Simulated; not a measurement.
Method: DFT PBE, scalar-relativistic, plane waves, PAW. All cells share a 420 eV cutoff and Γ-centred k meshes spaced at most about 0.3 Å⁻¹ (about 0.25 or finer for metals, 2π included). No spin polarisation.

Temperature and zero-point effects are left out.

Compare these two cells of HfZr₃Te₈, each relaxed at this level.

A.

```
CELL_PARAMETERS angstrom
7.93995 0.00000 0.00000
-3.96998 6.87620 0.00000
0.00000 0.00000 7.09500
ATOMIC_POSITIONS crystal
Zr 0.00000 0.50000 0.00000
Zr 0.50000 0.00000 0.00000
Zr 0.50000 0.50000 0.00000
Hf 0.00000 0.00000 0.00000
Te 0.16566 0.33132 0.25289
Te 0.16566 0.83434 0.25289
Te 0.66667 0.33333 0.25406
Te 0.66868 0.83434 0.25289
Te 0.33132 0.16566 0.74711
Te 0.33333 0.66667 0.74594
Te 0.83434 0.16566 0.74711
Te 0.83434 0.66868 0.74711
```

B.

```
CELL_PARAMETERS angstrom
6.87766 -3.97096 0.00000
6.87766 3.97096 0.00000
-6.87522 0.00000 7.08957
ATOMIC_POSITIONS crystal
Zr 0.50000 0.50000 0.00000
Zr 0.50000 0.00000 0.00000
Zr 0.00000 0.50000 0.00000
Hf 0.00000 0.00000 0.00000
Te 0.20630 0.20630 0.74587
Te 0.70797 0.70797 0.74707
Te 0.70798 0.20479 0.74706
Te 0.20479 0.70798 0.74706
Te 0.29202 0.79521 0.25294
Te 0.79521 0.29202 0.25294
Te 0.79370 0.79370 0.25413
Te 0.29203 0.29203 0.25293
```

Question: Which arrangement of the elements on these sites is preferred, and by what margin?

Answer: They are level within the accuracy (under 1 meV/atom apart). The two share one framework of sites and differ in which element sits where. A has Zr and Hf ordered on cadmium iodide sites, space group P-3m1 (No. 164), 32.3 Å³/atom and no gap on its mesh; B has Zr and Hf ordered on cadmium iodide sites, space group C2/m (No. 12), 32.3 Å³/atom and no gap. Counting Te atoms around Hf and Zr (those within 1.25 times the shortest such distance or 1.15 times the sum of covalent radii, 1.27 where that leaves under three), A and B both have Hf 6, Zr 6. Both come from invented guesses.

The k mesh leaves some 4 meV/atom of noise in the energy of each metallic cell. No dispersion correction is applied, so the spacing and binding between layers, chains or molecules are poorly described (P-3m1, C2/m), and this can change margins and order among such cells. Spin–orbit coupling, which can matter for Hf and Te, is left out. Cells relaxed within their symmetry can be saddle points.
